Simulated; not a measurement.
Method: DFT PBE, scalar-relativistic, plane waves, PAW. Settings: cutoff 420 eV, Γ-centred meshes spaced at most about 0.3 Å⁻¹ (2π included), Gaussian smearing. No spin polarisation.

Temperature and zero-point effects are left out.

Problem. Which of these relaxed structures of Al₅BN₆ is the lowest in energy?
1.

Space group P-6m2 (No. 187). a = 3.239 Å, b = 3.239 Å, c = 12.499 Å, α = 90.00°, β = 90.00°, γ = 120.00°
```tsv
atom	site	symmetry	x	y	z
Al	2h	3m.	0.3333	0.6667	0.8448
Al	1d	-6m2	0.3333	0.6667	0.5000
Al	2i	3m.	0.6667	0.3333	0.3286
B	1e	-6m2	0.6667	0.3333	0.0000
N	1c	-6m2	0.3333	0.6667	0.0000
N	2h	3m.	0.3333	0.6667	0.3284
N	2i	3m.	0.6667	0.3333	0.8458
N	1f	-6m2	0.6667	0.3333	0.5000
```

2.

Space group P-3m1 (No. 164). a = 2.822 Å, b = 2.822 Å, c = 13.804 Å, α = 90.00°, β = 90.00°, γ = 120.00°
```tsv
atom	site	symmetry	x	y	z
Al	1a	-3m.	0.0000	0.0000	0.0000
Al	2d	3m.	0.3333	0.6667	0.8292
Al	2d	3m.	0.6667	0.3333	0.6585
B	1b	-3m.	0.0000	0.0000	0.5000
N	2d	3m.	0.6667	0.3333	0.9146
N	2c	3m.	0.0000	0.0000	0.7439
N	2d	3m.	0.3333	0.6667	0.5718
```

Solution. 1. The other, cell 2, lies 100 meV/atom higher. Counting B or N atoms around Al (for each partner element, those within 1.25 times its shortest distance or 1.15 times the sum of covalent radii, where it is the nearest in units of that sum or under 1.3; a plus sign parts groups by distance over the sum of covalent radii; a slash parts the counts of unlike sites): cell 1 has Al 3+2/5; cell 2 has Al 6. Both come from invented guesses.

Cells relaxed within their symmetry can be saddle points. Some types were kept out of the candidates beforehand, so the set may lack a known form.
